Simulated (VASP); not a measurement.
# AlFe in VASP: work function with PBE

Aim: the work function of AlFe with PBE.

All numbers are computed with VASP 6.6.1; they aren't measurements. Logs are shortened: lines on timing, memory, paths and dates and some standing lists are left out, and cuts for length are marked.

## 1. Starting point

The cell holds a slab with vacuum, 8 atoms: a = 2.868 Å, b = 4.056 Å, c = 20.085 Å, α = 90.00°, β = 90.00°, γ = 90.00°.

The cell was built by a generator and needn't be a form met in nature.

## 2. Work function, PBE

Input file INCAR:

```
SYSTEM = AlFe
ALGO = Fast ; DIPOL = 0.5 0.5 0.500
EDIFF = 1E-6 ; ENCUT = 700
GGA = PE ; IDIPOL = 3
ISIF = 2 ; ISMEAR = 1
KPAR = 2 ; LASPH = .TRUE.
LCHARG = .TRUE. ; LDIPOL = .TRUE.
LREAL = .FALSE. ; LVACPOTAV = .TRUE.
LVHAR = .TRUE. ; LWAVE = .FALSE.
NELM = 100 ; PREC = Accurate
SIGMA = 0.1
```

Input file KPOINTS:

```
k-points
0
G
  13 10 1
  0 0 0
```

Input file POSCAR:

```
AlFe                                    
1.0
    2.8683300000      0.0000000000      0.0000000000
    0.0000000000      4.0564311700      0.0000000000
    0.0000000000      0.0000000000     20.0845965100
  Fe              Al            
     4     4
Direct
     0.0000000000000000    0.0000000000000000    0.3515860605671154
     0.0000000000000000    0.5000000000000000    0.4487241616653738
     0.0000000000000000    0.0000000000000000    0.5512808683346230
     0.0000000000000000    0.5000000000000000    0.6484139394328845
     0.5000000000000000    0.5000000000000000    0.3457589561523170
     0.5000000000000000    0.0000000000000000    0.4511613305229797
     0.5000000000000000    0.5000000000000000    0.5488436994770174
     0.5000000000000000    0.0000000000000000    0.6542410438476830
```

Potentials or basis: VASP PAW PBE potentials, release 64 (Fe, Al).

On the command line:

```sh
cat potpaw_PBE.64/Fe/POTCAR potpaw_PBE.64/Al/POTCAR > POTCAR
mpirun -np 2 vasp_std > vasp.out
```

OUTCAR:

```text
SYSTEM = AlFe
   EDIFF = 1E-6
   ENCUT = 700
   GGA = PE
   ISIF = 2
   ISMEAR = 1
   LASPH = .TRUE.
   LREAL = .FALSE.
   NELM = 100
   PREC = Accurate

 ion  position               nearest neighbor table
   1  0.000  0.000  0.352-   6 2.46   6 2.46   5 2.49   5 2.49   5 2.49   5 2.49   2 2.81   2 2.81

   2  0.000  0.500  0.449-   7 2.47   7 2.47   6 2.48   6 2.48   6 2.48   6 2.48   5 2.52   5 2.52
                             1 2.81   1 2.81   3 2.89   3 2.89
   3  0.000  0.000  0.551-   6 2.47   6 2.47   7 2.48   7 2.48   7 2.48   7 2.48   8 2.52   8 2.52
                             4 2.81   4 2.81   2 2.89   2 2.89
   4  0.000  0.500  0.648-   7 2.46   7 2.46   8 2.49   8 2.49   8 2.49   8 2.49   3 2.81   3 2.81

   5  0.500  0.500  0.346-   1 2.49   1 2.49   1 2.49   1 2.49   2 2.52   2 2.52   6 2.93   6 2.93

   6  0.500  0.000  0.451-   1 2.46   1 2.46   3 2.47   3 2.47   2 2.48   2 2.48   2 2.48   2 2.48
                             7 2.82   7 2.82   5 2.93   5 2.93
   7  0.500  0.500  0.549-   4 2.46   4 2.46   2 2.47   2 2.47   3 2.48   3 2.48   3 2.48   3 2.48
                             6 2.82   6 2.82   8 2.93   8 2.93
   8  0.500  0.000  0.654-   4 2.49   4 2.49   4 2.49   4 2.49   3 2.52   3 2.52   7 2.93   7 2.93

  LATTYP: Found a simple orthorhombic cell.
 ALAT       =     2.8683300000
 B/A-ratio  =     1.4142135563
 C/A-ratio  =     7.0021916969

  Lattice vectors:

 A1 = (   2.8683300000,   0.0000000000,   0.0000000000)
 A2 = (   0.0000000000,   4.0564311700,   0.0000000000)
 A3 = (   0.0000000000,   0.0000000000,  20.0845965100)

Analysis of symmetry for initial positions (statically):
=====================================================================
 Subroutine PRICEL returns:
 Original cell was already a primitive cell.

 Routine SETGRP: Setting up the symmetry group for a
 simple orthorhombic supercell.

 Subroutine GETGRP returns: Found  8 space group operations
 (whereof  4 operations were pure point group operations)
 out of a pool of  8 trial point group operations.

The static configuration has the point symmetry C_2v.
 The point group associated with its full space group is D_2h.

Analysis of symmetry for dynamics (positions and initial velocities):
=====================================================================
 Subroutine PRICEL returns:
 Original cell was already a primitive cell.

 Routine SETGRP: Setting up the symmetry group for a
 simple orthorhombic supercell.

 Subroutine GETGRP returns: Found  8 space group operations
 (whereof  4 operations were pure point group operations)
 out of a pool of  8 trial point group operations.

The dynamic configuration has the point symmetry C_2v.
 The point group associated with its full space group is D_2h.

 Subroutine INISYM returns: Found  8 space group operations
 (whereof  4 operations are pure point group operations),
 and found     1 'primitive' translations

----------------------------------------------------------------------------------------

                                     Primitive cell

  volume of cell :     233.6880

  direct lattice vectors                    reciprocal lattice vectors
     2.868330000  0.000000000  0.000000000     0.348634920  0.000000000  0.000000000
     0.000000000  4.056431170  0.000000000     0.000000000  0.246522117  0.000000000
     0.000000000  0.000000000 20.084596510     0.000000000  0.000000000  0.049789400

  length of vectors
     2.868330000  4.056431170 20.084596510     0.348634920  0.246522117  0.049789400

  position of ions in fractional coordinates (direct lattice)
     0.000000000  0.000000000  0.351586061
     0.000000000  0.500000000  0.448724162
     0.000000000  0.000000000  0.551280868
     0.000000000  0.500000000  0.648413939
     0.500000000  0.500000000  0.345758956
     0.500000000  0.000000000  0.451161331
     0.500000000  0.500000000  0.548843699
     0.500000000  0.000000000  0.654241044

  ion indices of the primitive-cell ions
   primitive index   ion index
                 1           1
                 2           2
                 3           3
                 4           4
                 5           5
                 6           6
                 7           7
                 8           8

----------------------------------------------------------------------------------------

 KPOINTS: k-points

Automatic generation of k-mesh.
 Grid dimensions read from file:
 generate k-points for:   13   10    1

 Generating k-lattice:

  Cartesian coordinates                     Fractional coordinates (reciprocal lattice)
     0.026818071  0.000000000  0.000000000     0.076923077  0.000000000  0.000000000
     0.000000000  0.024652212  0.000000000     0.000000000  0.100000000  0.000000000
     0.000000000  0.000000000  0.049789400     0.000000000  0.000000000  1.000000000

  Length of vectors
     0.026818071  0.024652212  0.049789400

  Shift w.r.t. Gamma in fractional coordinates (k-lattice)
     0.000000000  0.000000000  0.000000000

 Subroutine IBZKPT returns following result:
 ===========================================

 Found     42 irreducible k-points:

 Following reciprocal coordinates:
            Coordinates               Weight
  0.000000  0.000000  0.000000      1.000000
  0.076923  0.000000  0.000000      2.000000
  0.153846  0.000000  0.000000      2.000000
  0.230769  0.000000  0.000000      2.000000
  0.307692  0.000000  0.000000      2.000000
  0.384615  0.000000  0.000000      2.000000
[... 16 lines left out ...]
  0.076923  0.300000  0.000000      4.000000
  0.153846  0.300000  0.000000      4.000000
 [... further k-points ...]
   k-points           NKPTS =     42   k-points in BZ     NKDIM =     42   number of bands    NBANDS=     27
   number of dos      NEDOS =    301   number of ions     NIONS =      8
   total plane-waves  NPLWV = 181440
   dimension x,y,z NGX =    28 NGY =   36 NGZ =  180
   dimension x,y,z NGXF=    56 NGYF=   72 NGZF=  360
   ions per type =               4   4
   NGX,Y,Z   is equivalent  to a cutoff of  16.23, 14.75, 14.90 a.u.
   NGXF,Y,Z  is equivalent  to a cutoff of  32.46, 29.51, 29.80 a.u.
 SYSTEM =  AlFe
   PREC   = accura    normal or accurate (medium, high low for compatibility)
   ISTART =      0    job   : 0-new  1-cont  2-samecut
   ICHARG =      2    charge: 1-file 2-atom 10-const
   ISPIN  =      1    spin polarized calculation?
   LNONCOLLINEAR =      F non collinear calculations
   LSORBIT =      F    spin-orbit coupling
   LASPH  =      T    aspherical Exc in radial PAW
   ENCUT  =  700.0 eV  51.45 Ry    7.17 a.u.   6.19  8.75 43.33*2*pi/ulx,y,z
   NELM   =    100;   NELMIN=  2; NELMDL= -5     # of ELM steps
   EDIFF  = 0.1E-05   stopping-criterion for ELM
   LREAL  =      F    real-space projection
   EDIFFG = 0.1E-04   stopping-criterion for IOM
   NSW    =      0    number of steps for IOM
   IBRION =     -1    ionic relax: 0-MD 1-quasi-New 2-CG
   NFREE  =      0    steps in history (QN), initial steepest desc. (CG)
   ISIF   =      2    stress and relaxation
   ISYM   =      2    0-nonsym 1-usesym 2-fastsym
   POTIM  = 0.5000    time-step for ionic-motion
   TEBEG  =    0.0;   TEEND  =   0.0 temperature during run
   PSTRESS=    0.0 pullay stress
   NELECT =      44.0000    total number of electrons
   NUPDOWN=      -1.0000    fix difference up-down
   EMIN   =  10.00;   EMAX   =-10.00  energy-range for DOS
   EFERMI =   0.00;   METHOD = LEGACY
   ISMEAR =     1;   SIGMA  =   0.10  broadening in eV -4-tet -1-fermi 0-gaus
   EFERMI_NEDOS =   21; number of points for ismear=-14 and -15
   IALGO  =     68    algorithm
   IMIX   =      4    mixing-type and parameters
     AMIX     =   0.40;   BMIX     =  1.00
     AMIX_MAG =   1.60;   BMIX_MAG =  1.00
  volume/ion in A,a.u.               =      29.21       197.13
  Fermi-wavevector in a.u.,A,eV,Ry     =   0.938311  1.773151 11.978951  0.880428
  Thomas-Fermi vector in A             =   2.065510
   LORBIT       =      0    0 simple, 1 ext, 2 COOP (PROOUT), +10 PAW based schemes
   GGA     = PE    functional components
   LHFCALC =     F    Hartree Fock is set to
   AEXX    =    0.0000 exact exchange contribution
   IVDW    =     0    specifies the selected vdW correction
   LEPSILON=     F    determine dielectric tensor
   LRPA    =     F    only Hartree local field effects (RPA)
 non-spin polarized calculation
 RMM-DIIS sequential band-by-band and
 Methfessel and Paxton  Order N= 1 SIGMA  =   0.10
  energy-cutoff  :      700.00
  volume of cell :      233.69
 maximum number of plane-waves:      9864
 NGX is ok and might be reduce to    28
   NGX = 13   NGY = 17   NGZ = 87

 number of electron      43.9999989 magnetization

 dipolmoment           0.000000      0.000000     -0.000685 electrons x Angstroem

 Free energy of the ion-electron system (eV)
  ---------------------------------------------------
  ext. energy  EPLUGINS =         0.00000000
  ---------------------------------------------------
  free energy    TOTEN  =       -47.04818323 eV

  energy without entropy =      -47.04326177  energy(sigma->0) =      -47.04654274

 E-fermi :   0.5580     XC(G=0):  -5.9469

 val. band max:        0.5444379746   @ k =   0.0000   0.1000   0.0000
 cond. band min:       0.5587821443   @ k =   0.2308   0.3000   0.0000
 fundamental gap:      0.0143441697
 Fermi energy:         0.5580221767

 k-point     1 :       0.0000    0.0000    0.0000
  band No.  band energies     occupation
      1      -9.3233      2.00000
      2      -7.9565      2.00000
      3      -6.1522      2.00000
      4      -4.4929      2.00000
      5      -2.1870      2.00000
      6      -1.9281      2.00000
[... 19 lines left out ...]
     26       0.6658     -0.06286
     27       2.1111     -0.00000
[... 661 lines left out ...]
 k-point    24 :       0.1538    0.3000    0.0000
  band No.  band energies     occupation
      1      -8.0755      2.00000
      2      -6.7550      2.00000
      3      -5.1114      2.00000
      4      -5.0130      2.00000
      5      -3.5641      2.00000
      6      -2.9684      2.00000
[... 19 lines left out ...]
     26       1.1293     -0.00000
     27       2.2399     -0.00000

 [... further k-points ...]

------------------------ aborting loop because EDIFF is reached ----------------------------------------

  FORCE on cell =-STRESS in cart. coord.  units (eV):
  Direction    XX          YY          ZZ          XY          YZ          ZX
  --------------------------------------------------------------------------------------
  -------------------------------------------------------------------------------------
  Total       -4.1931635     -3.3137177      0.0515768      0.0000000      0.0000000      0.0000000
  in kB      -28.7485562    -22.7190281      0.3536137      0.0000000      0.0000000      0.0000000
  external PRESSURE =     -17.0379902 kB  Pullay stress =       0.0000000 kB

 VOLUME and BASIS-vectors are now :
 -----------------------------------------------------------------------------
  energy-cutoff  :      700.00
  volume of cell :      233.69
      direct lattice vectors                 reciprocal lattice vectors
     2.868330000  0.000000000  0.000000000     0.348634920  0.000000000  0.000000000
     0.000000000  4.056431170  0.000000000     0.000000000  0.246522117  0.000000000
     0.000000000  0.000000000 20.084596510     0.000000000  0.000000000  0.049789400

 POSITION                                       TOTAL-FORCE (eV/Angst)
 -----------------------------------------------------------------------------------
      0.00000      0.00000      7.06146         0.000000      0.000000     -0.005192
      0.00000      2.02822      9.01244         0.000000      0.000000      0.000654
      0.00000      0.00000     11.07225         0.000000      0.000000     -0.000654
      0.00000      2.02822     13.02313         0.000000      0.000000      0.005192
      1.43416      2.02822      6.94443         0.000000      0.000000     -0.005266
      1.43416      0.00000      9.06139         0.000000      0.000000      0.003613
      1.43416      2.02822     11.02330         0.000000      0.000000     -0.003613
      1.43416      0.00000     13.14017         0.000000      0.000000      0.005266
 -----------------------------------------------------------------------------------
    total drift:                               -0.000000      0.000000     -0.057766

  FREE ENERGIE OF THE ION-ELECTRON SYSTEM (eV)
  ---------------------------------------------------
  free  energy   TOTEN  =       -47.0481832280 eV

  energy  without entropy=      -47.0432617697  energy(sigma->0) =      -47.04654274

 vacuum level on the upper side and lower side of the slab         5.237         5.248
```

It took 11 min on 2 MPI ranks of Intel Xeon Platinum 8259CL at 2.50GHz (Skylake/Cascade Lake), shared host; peak memory 0.67 GiB.

Results:

| Property | Result |
| --- | --- |
| Free energy | -47.0482 eV |
| Largest force | 0.005 eV/Å |
| Band gap on the k mesh | none (metal or under the smearing width) |
| Work function of the upper face | 4.68 eV |
| Work function of the lower face | 4.69 eV |

Forces on the atoms (eV/Å):
```
Fe   0.000  0.000 -0.005
Fe   0.000  0.000  0.001
Fe   0.000  0.000 -0.001
Fe   0.000  0.000  0.005
Al   0.000  0.000 -0.005
Al   0.000  0.000  0.004
Al   0.000  0.000 -0.004
Al   0.000  0.000  0.005
```
